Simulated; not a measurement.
Computed with DFT PBE, scalar-relativistic, plane waves, PAW. All cells share a 420 eV cutoff and Γ-centred k meshes spaced at most about 0.3 Å⁻¹ (2π included). No spin polarisation.

Temperature and zero-point effects are left out.

Two relaxed structures of BaAlAgC₆N₆:

1.

```xyz
15
Lattice="0.0000 5.5614 5.5614 5.5614 0.0000 5.5614 5.5614 5.5614 0.0000" Properties=species:S:1:pos:R:3 pbc="T T T"
Ba    8.3421    8.3421    8.3421
Al    5.5614    5.5614    5.5614
Ag    0.0000    0.0000    0.0000
C     2.4327    5.5614    5.5614
C     5.5614    5.5614    8.6900
C     5.5614    2.4327    5.5614
C     8.6900    5.5614    5.5614
C     5.5614    5.5614    2.4327
C     5.5614    8.6900    5.5614
N     3.6046    5.5614    5.5614
N     5.5614    5.5614    7.5181
N     5.5614    3.6046    5.5614
N     7.5181    5.5614    5.5614
N     5.5614    5.5614    3.6046
N     5.5614    7.5181    5.5614
```

2.

```xyz
15
Lattice="0.0000 5.6489 5.6489 5.6489 0.0000 5.6489 5.6489 5.6489 0.0000" Properties=species:S:1:pos:R:3 pbc="T T T"
Ba    8.4734    8.4734    8.4734
Al    0.0000    0.0000    0.0000
Ag    5.6489    5.6489    5.6489
C     2.0624    5.6489    5.6489
C     5.6489    5.6489    9.2354
C     5.6489    2.0624    5.6489
C     9.2354    5.6489    5.6489
C     5.6489    5.6489    2.0624
C     5.6489    9.2354    5.6489
N     3.2310    5.6489    5.6489
N     5.6489    5.6489    8.0668
N     5.6489    3.2310    5.6489
N     8.0668    5.6489    5.6489
N     5.6489    5.6489    3.2310
N     5.6489    8.0668    5.6489
```

Problem. Which arrangement of the elements on these sites is preferred, and by what margin?

Solution. Cell 1 is lower, by 37 meV/atom. The two share one framework of sites and differ in which element sits where. Cell 1 has space group F-43m (No. 216), 22.9 Å³/atom and a gap of 1.61 eV on its mesh; cell 2 has space group F-43m (No. 216), 24.0 Å³/atom and a gap of 1.69 eV. The shortest distance is 1.17 Å (C–N) in cell 1 and 1.17 Å (C–N) in cell 2. The denser one is the lower, and pressure would at first widen the difference. Even the lower one lies +0.21 eV/atom against the reference forms of the elements (uncorrected), so neither is stable at this level. In cell 1, around Ba lie 12 C at 3.95 Å and 12 N at 4.02 Å; Al is surrounded by 6 N at 1.96 Å; Ag has 6 C at 2.43 Å; around C lie 1 N at 1.17 Å, 1 Ag at 2.43 Å, 1 Al at 3.13 Å, 4 C at 3.44 Å, 4 N at 3.69 Å and 2 Ba at 3.95 Å; N has 1 C at 1.17 Å, 1 Al at 1.96 Å, 4 N at 2.77 Å, 1 Ag at 3.60 Å, 4 C at 3.69 Å, 1 N at 3.91 Å and 2 Ba at 4.02 Å. In cell 2, Ba is surrounded by 12 N at 4.02 Å and 12 C at 4.07 Å; Al has 6 C at 2.06 Å; Ag has 6 N at 2.42 Å; C has 1 N at 1.17 Å, 1 Al at 2.06 Å, 4 C at 2.92 Å, 1 Ag at 3.59 Å, 4 N at 3.83 Å and 2 Ba at 4.07 Å; N has 1 C at 1.17 Å, 1 Ag at 2.42 Å, 1 Al at 3.23 Å, 4 N at 3.42 Å, 4 C at 3.83 Å and 2 Ba at 4.02 Å. Both come from invented guesses.

Kohn–Sham gaps at this level usually fall short of measured ones. Cells relaxed within their symmetry can be saddle points.
